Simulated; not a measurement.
The calculation used DFT PBE, scalar-relativistic, plane waves, PAW. Settings: cutoff 420 eV, Γ-centred meshes spaced at most about 0.3 Å⁻¹ (2π included), Gaussian smearing. No spin polarisation.

Temperature and zero-point effects are left out.

Question: Order these relaxed structures of Mg₃ZnTe₄ by energy, lowest first, with the energy over the lowest of them.
A.

```cif
data_structure
_symmetry_space_group_name_H-M 'P3m1'
_symmetry_Int_Tables_number 156
_cell_length_a 4.5375
_cell_length_b 4.5375
_cell_length_c 14.9108
_cell_angle_alpha 90.000
_cell_angle_beta 90.000
_cell_angle_gamma 120.000
_cell_volume 265.87
loop_
_atom_site_label
_atom_site_type_symbol
_atom_site_symmetry_multiplicity
_atom_site_Wyckoff_symbol
_atom_site_fract_x
_atom_site_fract_y
_atom_site_fract_z
_atom_site_occupancy
Mg1 Mg 1 c 0.66667 0.33333 0.00492 1
Mg2 Mg 1 c 0.66667 0.33333 0.49544 1
Mg3 Mg 1 a 0.00000 0.00000 0.75029 1
Zn1 Zn 1 a 0.00000 0.00000 0.25038 1
Te1 Te 1 c 0.66667 0.33333 0.19476 1
Te2 Te 1 c 0.66667 0.33333 0.68450 1
Te3 Te 1 a 0.00000 0.00000 0.43050 1
Te4 Te 1 a 0.00000 0.00000 0.93922 1
```

B.

```cif
data_structure
_symmetry_space_group_name_H-M 'P-3m1'
_symmetry_Int_Tables_number 164
_cell_length_a 4.2093
_cell_length_b 4.2093
_cell_length_c 13.6057
_cell_angle_alpha 90.000
_cell_angle_beta 90.000
_cell_angle_gamma 120.000
_cell_volume 208.77
loop_
_atom_site_label
_atom_site_type_symbol
_atom_site_symmetry_multiplicity
_atom_site_Wyckoff_symbol
_atom_site_fract_x
_atom_site_fract_y
_atom_site_fract_z
_atom_site_occupancy
Mg1 Mg 2 c 0.00000 0.00000 0.25402 1
Mg2 Mg 1 a 0.00000 0.00000 0.00000 1
Zn1 Zn 1 b 0.00000 0.00000 0.50000 1
Te1 Te 2 d 0.33333 0.66667 0.12693 1
Te2 Te 2 d 0.33333 0.66667 0.61835 1
```

Answer: A (0 meV/atom), B (113 meV/atom). Forms: A P3m1; B P-3m1. Counting Te atoms around Mg and Zn (those within 1.25 times the shortest such distance or 1.15 times the sum of covalent radii, 1.27 where that leaves under three): A has Mg 4, Zn 4; B has Mg 6, Zn 6. Both come from invented guesses. Shaken at random and relaxed again, A came back.

These runs have no spin–orbit coupling, which can matter for Te. Cells without such a test can be saddle points. Some structure types and database cells were kept out of the candidates from the start, so a known form may be missing.
